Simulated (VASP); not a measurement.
# GaN (P1) in VASP: notebook

Runs on GaN. Level: PBEsol. Tasks: single point.

Program: VASP 6.6.1. These are calculated values, not measurements. Logs are shortened: lines on timing, memory, paths and dates and some standing lists are left out, and cuts for length are marked.

**1. The cell of the first run**

The typed cell holds 24 atoms: a = 5.968 Å, b = 5.968 Å, c = 8.952 Å, α = 60.00°, β = 60.00°, γ = 60.00°.

**2. Single point, PBEsol**

INCAR reads:

```
SYSTEM = GaN
  ALGO = Normal
  EDIFF = 1E-7
  ENCUT = 520
  GGA = PS
  ISIF = 2
  ISMEAR = -1
  LASPH = .TRUE.
  LCHARG = .TRUE.
  LELF = .TRUE.
  LREAL = Auto
  LUSENCCL = .FALSE.
  LVHAR = .TRUE.
  LWAVE = .FALSE.
  NBANDS = 126
  NELM = 60
  PREC = Accurate
  SIGMA = 0.19
```

KPOINTS reads:

```
k-points
0
G
  4 4 2
  0 0 0
```

POSCAR reads:

```
GaN
1.0
    0.0000000000      4.2198610000      4.2198610000
    4.2198610000      0.0000000000      4.2198610000
    6.3297920000      6.3297920000      0.0000000000
Ga N
12 12
Direct
    0.0030018761      0.0089710301     -0.0126139216
   -0.0052735149      0.0009657901      0.3331614214
   -0.0076784520      0.0156844029      0.6606899563
   -0.0023068295      0.5299355832     -0.0024706183
   -0.0106200181      0.4938086823      0.3370072824
    0.0091094233      0.5005568904      0.6562319109
    0.5039008394     -0.0135015111      0.0238048106
    0.4906525357     -0.0205917920      0.3395218200
    0.4987853865     -0.0063345688      0.6803187214
    0.4952395351      0.4757239634      0.0048406014
    0.4952889444      0.4771551717      0.3357384413
    0.5100758058      0.5099672714      0.6552066798
    0.2382358092      0.2723563643      0.1609929679
    0.2841010640      0.2290407196      0.5025694367
    0.2740715867      0.2512141988      0.8121988843
    0.2780750361      0.7531404470      0.1738761716
    0.2330634824      0.7536976929      0.4908068859
    0.2439125365      0.8194670393      0.8416464554
    0.7485590165      0.2438286474      0.1413250230
    0.7718224605      0.2584439393      0.5015004442
    0.7216165414      0.2428412926      0.8374811526
    0.7471911990      0.6990071474      0.1796337068
    0.7434979493      0.7758426166      0.4991208242
    0.7498887997      0.7445388604      0.8379099187
```

Potentials or basis: VASP PAW PBE potentials, release 64 (Ga_d, N).

Run with:

```sh
$ cat potpaw_PBE.64/Ga_d/POTCAR potpaw_PBE.64/N/POTCAR > POTCAR
$ mpirun -np 1 vasp_std > vasp.out
```

OUTCAR:

```text
SYSTEM = GaN
   EDIFF = 1E-7
   ENCUT = 520
   GGA = PS
   ISIF = 2
   ISMEAR = -1
   LASPH = .TRUE.
   LREAL = Auto
   NELM = 60
   PREC = Accurate

 ion  position               nearest neighbor table
   1  0.003  0.009  0.987-  18 1.74  19 1.97  21 2.15  15 2.17  16 2.34   4 2.83   9 2.86   7 2.89
                            10 2.91
   2  0.995  0.001  0.333-  17 2.00  23 2.01  16 2.07  20 2.16  13 2.17  19 2.26   7 2.91  11 2.91

   3  0.992  0.016  0.661-  20 1.94  21 2.09  14 2.15  24 2.17  17 2.18  18 2.24   5 2.88  12 2.91

   4  0.998  0.530  0.998-  22 1.90  13 2.05  24 2.06  18 2.27  19 2.28  15 2.35   1 2.83   7 2.84
                            10 2.85   5 2.91
   5  0.989  0.494  0.337-  20 1.92  22 2.03  13 2.05  23 2.22  14 2.30  16 2.32  12 2.86   3 2.88
                             4 2.91
   6  0.009  0.501  0.656-  17 2.02  15 2.11  23 2.12  14 2.13  24 2.18  21 2.30  11 2.89
   7  0.504  0.986  0.024-  16 1.94  21 2.02  22 2.03  13 2.09  24 2.20  15 2.32   8 2.77  10 2.81
                             4 2.84   1 2.89   2 2.91
   8  0.491  0.979  0.340-  17 2.04  23 2.09  14 2.10  22 2.20  13 2.20  19 2.21   7 2.77  12 2.82

   9  0.499  0.994  0.680-  18 1.83  15 1.93  14 2.04  24 2.06  23 2.07  20 2.27   1 2.86
  10  0.495  0.476  0.005-  19 1.94  13 1.95  21 2.04  18 2.17  24 2.21  16 2.26   7 2.81   4 2.85
                             1 2.91
  11  0.495  0.477  0.336-  14 1.95  16 1.96  22 2.00  17 2.15  19 2.22  20 2.23   6 2.89   2 2.91

  12  0.510  0.510  0.655-  20 2.04  21 2.06  15 2.09  23 2.11  17 2.21   8 2.82   5 2.86   3 2.91

  13  0.238  0.272  0.161-  10 1.95   4 2.05   5 2.05   7 2.09   2 2.17   8 2.20
  14  0.284  0.229  0.503-  11 1.95   9 2.04   8 2.10   6 2.13   3 2.15   5 2.30
  15  0.274  0.251  0.812-   9 1.93  12 2.09   6 2.11   1 2.17   7 2.32   4 2.35
  16  0.278  0.753  0.174-   7 1.94  11 1.96   2 2.07  10 2.26   5 2.32   1 2.34
  17  0.233  0.754  0.491-   2 2.00   6 2.02   8 2.04  11 2.15   3 2.18  12 2.21
  18  0.244  0.819  0.842-   1 1.74   9 1.83  10 2.17   3 2.24   4 2.27
  19  0.749  0.244  0.141-  10 1.94   1 1.97   8 2.21  11 2.22   2 2.26   4 2.28
  20  0.772  0.258  0.502-   5 1.92   3 1.94  12 2.04   2 2.16  11 2.23   9 2.27
  21  0.722  0.243  0.837-   7 2.02  10 2.04  12 2.06   3 2.09   1 2.15   6 2.30
  22  0.747  0.699  0.180-   4 1.90  11 2.00   5 2.03   7 2.03   8 2.20
  23  0.743  0.776  0.499-   2 2.01   9 2.07   8 2.09  12 2.11   6 2.12   5 2.22
  24  0.750  0.745  0.838-   9 2.06   4 2.06   3 2.17   6 2.18   7 2.20  10 2.21

  LATTYP: Found a face centered orthorhombic cell.
 ALAT       =     5.9677846575
 B/A-ratio  =     1.7320508076
 C/A-ratio  =     2.4494899363

  Lattice vectors:

 A1 = (   6.3297920000,   6.3297920000,   0.0000000000)
 A2 = (   2.1099310000,   6.3297920000,  -4.2198610000)
 A3 = (   0.0000000000,   4.2198610000,   4.2198610000)

Analysis of symmetry for initial positions (statically):
=====================================================================
 Subroutine PRICEL returns:
 Original cell was already a primitive cell.

 Routine SETGRP: Setting up the symmetry group for a
 face centered orthorhombic supercell.

 Subroutine GETGRP returns: Found  1 space group operations
 (whereof  1 operations were pure point group operations)
 out of a pool of  8 trial point group operations.

The static configuration has the point symmetry C_1 .

Analysis of symmetry for dynamics (positions and initial velocities):
=====================================================================
 Subroutine PRICEL returns:
 Original cell was already a primitive cell.

 Routine SETGRP: Setting up the symmetry group for a
 face centered orthorhombic supercell.

 Subroutine GETGRP returns: Found  1 space group operations
 (whereof  1 operations were pure point group operations)
 out of a pool of  8 trial point group operations.

The dynamic configuration has the point symmetry C_1 .

 Subroutine INISYM returns: Found  1 space group operations
 (whereof  1 operations are pure point group operations),
 and found     1 'primitive' translations

----------------------------------------------------------------------------------------

                                     Primitive cell

  volume of cell :     225.4321

[... 92 lines left out ...]
|     classes:                                                                |
|                                                                             |
|        The reciprocal lattice is body-centered orthorhombic,                |
|        whereas your k-lattice is base-centered monoclinic.                  |
|                                                                             |
|     Results are often still useful ...                                      |
|                                                                             |
 -----------------------------------------------------------------------------

 WARNING: IBZKPT: internal override: KBLOWUP is changed to .FALSE.
      ... skipping the blow-up phase ...

 Subroutine IBZKPT returns following result:
 ===========================================

 Found     20 irreducible k-points:

 Following reciprocal coordinates:
            Coordinates               Weight
  0.000000  0.000000  0.000000      1.000000
  0.250000  0.000000  0.000000      2.000000
  0.500000  0.000000  0.000000      1.000000
  0.000000  0.250000  0.000000      2.000000
  0.250000  0.250000  0.000000      2.000000
  0.500000  0.250000  0.000000      2.000000
[... 12 lines left out ...]
  0.250000  0.500000  0.500000      2.000000
  0.500000  0.500000  0.500000      1.000000
   k-points           NKPTS =     20   k-points in BZ     NKDIM =     20   number of bands    NBANDS=    126
   number of dos      NEDOS =    301   number of ions     NIONS =     24
   total plane-waves  NPLWV = 161280
   dimension x,y,z NGX =    48 NGY =   48 NGZ =   70
   dimension x,y,z NGXF=    96 NGYF=   96 NGZF=  140
   ions per type =              12  12
   NGX,Y,Z   is equivalent  to a cutoff of  13.37, 13.37, 13.00 a.u.
   NGXF,Y,Z  is equivalent  to a cutoff of  26.74, 26.74, 26.00 a.u.
 SYSTEM =  GaN
   PREC   = accura    normal or accurate (medium, high low for compatibility)
   ISTART =      0    job   : 0-new  1-cont  2-samecut
   ICHARG =      2    charge: 1-file 2-atom 10-const
   ISPIN  =      1    spin polarized calculation?
   LNONCOLLINEAR =      F non collinear calculations
   LSORBIT =      F    spin-orbit coupling
   LASPH  =      T    aspherical Exc in radial PAW
   ENCUT  =  520.0 eV  38.22 Ry    6.18 a.u.  11.10 11.10 16.64*2*pi/ulx,y,z
   NELM   =     60;   NELMIN=  2; NELMDL= -5     # of ELM steps
   EDIFF  = 0.1E-06   stopping-criterion for ELM
   LREAL  =      T    real-space projection
   EDIFFG = 0.1E-05   stopping-criterion for IOM
   NSW    =      0    number of steps for IOM
   IBRION =     -1    ionic relax: 0-MD 1-quasi-New 2-CG
   NFREE  =      0    steps in history (QN), initial steepest desc. (CG)
   ISIF   =      2    stress and relaxation
   ISYM   =      2    0-nonsym 1-usesym 2-fastsym
   POTIM  = 0.5000    time-step for ionic-motion
   TEBEG  =    0.0;   TEEND  =   0.0 temperature during run
   PSTRESS=    0.0 pullay stress
   NELECT =     216.0000    total number of electrons
   NUPDOWN=      -1.0000    fix difference up-down
   EMIN   =  10.00;   EMAX   =-10.00  energy-range for DOS
   EFERMI =   0.00;   METHOD = LEGACY
   ISMEAR =    -1;   SIGMA  =   0.19  broadening in eV -4-tet -1-fermi 0-gaus
   EFERMI_NEDOS =   21; number of points for ismear=-14 and -15
   IALGO  =     38    algorithm
   IMIX   =      4    mixing-type and parameters
     AMIX     =   0.40;   BMIX     =  1.00
     AMIX_MAG =   1.60;   BMIX_MAG =  1.00
  volume/ion in A,a.u.               =       9.39        63.39
  Fermi-wavevector in a.u.,A,eV,Ry     =   1.613940  3.049905 35.440507  2.604804
  Thomas-Fermi vector in A             =   2.708929
   LORBIT       =      0    0 simple, 1 ext, 2 COOP (PROOUT), +10 PAW based schemes
   GGA     = PS    functional components
   LHFCALC =     F    Hartree Fock is set to
   AEXX    =    0.0000 exact exchange contribution
   IVDW    =     0    specifies the selected vdW correction
   LEPSILON=     F    determine dielectric tensor
   LRPA    =     F    only Hartree local field effects (RPA)
 non-spin polarized calculation
  energy-cutoff  :      520.00
  volume of cell :      225.43
 maximum number of plane-waves:      6104
 NGX is ok and might be reduce to    48
   NGX = 23   NGY = 23   NGZ = 33

 number of electron     216.0000004 magnetization

 Free energy of the ion-electron system (eV)
  ---------------------------------------------------
  ext. energy  EPLUGINS =         0.00000000
  ---------------------------------------------------
  free energy    TOTEN  =      -143.67360258 eV

  energy without entropy =     -143.59962570  energy(sigma->0) =     -143.63661414

 E-fermi :   8.6544     XC(G=0): -13.2853

 val. band max:        8.0239220711   @ k =   0.5000   0.5000   0.0000
 cond. band min:       8.7337684514   @ k =   0.0000   0.0000   0.5000
 fundamental gap:      0.7098463803
 Fermi energy:         8.6543761761

 k-point     1 :       0.0000    0.0000    0.0000
  band No.  band energies     occupation
      1      -9.7585      2.00000
      2      -8.3531      2.00000
      3      -8.1178      2.00000
      4      -8.0804      2.00000
      5      -7.9795      2.00000
      6      -7.8825      2.00000
[... 2449 lines left out ...]
    119      13.6602      0.00000
    120      14.2020      0.00000
 [bands above 120 left out]

------------------------ aborting loop because EDIFF is reached ----------------------------------------

  FORCE on cell =-STRESS in cart. coord.  units (eV):
  Direction    XX          YY          ZZ          XY          YZ          ZX
  --------------------------------------------------------------------------------------
  -------------------------------------------------------------------------------------
  Total       15.4973124     11.0988060     13.9162912      0.4290850      0.3746373     -1.4124090
  in kB      110.1415651     78.8807654     98.9050265      3.0495670      2.6625994    -10.0381882
  external PRESSURE =      95.9757857 kB  Pullay stress =       0.0000000 kB

 VOLUME and BASIS-vectors are now :
 -----------------------------------------------------------------------------
  energy-cutoff  :      520.00
  volume of cell :      225.43
      direct lattice vectors                 reciprocal lattice vectors
     0.000000000  4.219861000  4.219861000    -0.118487315  0.118487315  0.118487315
     4.219861000  0.000000000  4.219861000     0.118487315 -0.118487315  0.118487315
     6.329792000  6.329792000  0.000000000     0.078991537  0.078991537 -0.078991537

 POSITION                                       TOTAL-FORCE (eV/Angst)
 -----------------------------------------------------------------------------------
      6.28781      6.26262      0.05052         4.233787      0.440323      0.781590
      2.11292      6.30645      4.20168        -0.497119     -0.671385      0.305252
      4.24822      8.36949      4.25364        -0.126469      1.043542     -0.954901
      8.55041     10.52428      6.44638        -2.354180     -0.749481     -0.715974
      4.21699      6.30823      6.25885        -0.209643      0.007885      1.499073
      6.26609      4.19225      2.15072         1.070092      1.125933     -0.198165
[... 16 lines left out ...]
      6.43328      6.29679      6.41141        -0.955551      0.337680     -1.352612
      8.44565      8.46822      6.30628        -0.778679      0.649291      0.797236
 -----------------------------------------------------------------------------------
    total drift:                                0.000121      0.002628     -0.004212

  FREE ENERGIE OF THE ION-ELECTRON SYSTEM (eV)
  ---------------------------------------------------
  free  energy   TOTEN  =      -143.6736025849 eV

  energy  without entropy=     -143.5996256976  energy(sigma->0) =     -143.63661414
```

Run time: 4.6 min. Hardware: 1 × NVIDIA H100 80GB with 1 thread of Intel Xeon Platinum 8481C at 2.70GHz (Sapphire Rapids), shared host; peak memory 1.5 GiB.

Results:

| Property | Result |
| --- | --- |
| Free energy | -143.6736 eV |
| Pressure | 9.6 GPa |
| Largest force | 6.383 eV/Å |
| Band gap on the k mesh | 0.71 eV (least direct gap 0.85 eV) |

Forces in eV/Å, atoms in the order of the input:
```
Ga   4.234  0.440  0.782
Ga  -0.497 -0.671  0.305
Ga  -0.126  1.044 -0.955
Ga  -2.354 -0.749 -0.716
Ga  -0.210  0.008  1.499
Ga   1.070  1.126 -0.198
Ga  -1.263 -1.781  0.005
Ga   0.369  0.124  0.971
Ga  -0.377  0.483  1.886
Ga   0.831 -0.522  2.094
Ga  -0.052 -0.076  0.494
Ga  -0.074  0.217 -1.626
N   -0.278  0.328 -0.737
N    0.043 -1.697 -0.500
N    2.599 -0.744  0.814
N    0.100 -1.564 -1.841
N    0.928  1.587  1.198
N   -4.859 -0.034 -4.139
N    0.174  2.099 -0.782
N   -0.597 -0.903 -0.425
N    0.107  0.070  1.084
N    1.968  0.230  1.343
N   -0.956  0.338 -1.353
N   -0.779  0.649  0.797
```

Levels at points of the mesh, in eV from the valence-band top:
```
           k point  band 104  band 105  band 106  band 107  band 108  band 109  band 110  band 111  band 112  band 113
(0.00, 0.00, 0.00)     -0.44     -0.38     -0.26     -0.21     -0.10      0.82      1.82      2.18      2.43      2.47
(0.50, 0.00, 0.00)     -0.81     -0.69     -0.53     -0.39     -0.25      3.09      3.27      3.67      3.80      3.98
(0.00, 0.50, 0.00)     -0.90     -0.64     -0.54     -0.37     -0.26      3.20      3.24      3.46      3.72      4.19
(0.50, 0.50, 0.00)     -1.19     -0.56     -0.46     -0.29      0.00      3.31      3.43      3.71      3.76      3.98
(0.00, 0.00, 0.50)     -0.70     -0.46     -0.46     -0.23     -0.14      0.71      1.22      2.15      2.54      3.37
(0.50, 0.00, 0.50)     -1.20     -0.95     -0.59     -0.24     -0.20      3.16      3.43      3.68      3.87      4.23
(0.00, 0.50, 0.50)     -1.29     -0.97     -0.68     -0.33     -0.12      3.23      3.42      3.60      3.75      4.20
(0.50, 0.50, 0.50)     -1.08     -0.74     -0.53     -0.39     -0.28      3.13      3.44      4.08      4.13      4.37
```

Caveat: the k points lie up to 0.43 Å⁻¹ apart; the atoms stand as in a frame of molecular dynamics; the structure was generated, so it needn't be the stable form of GaN; semilocal functionals underestimate gaps, and a narrow one can read as zero; the PAW data sets were made with another functional, which shifts forces and pressure a little. A k mesh can miss the band edges.

[end of part 1 of 2]
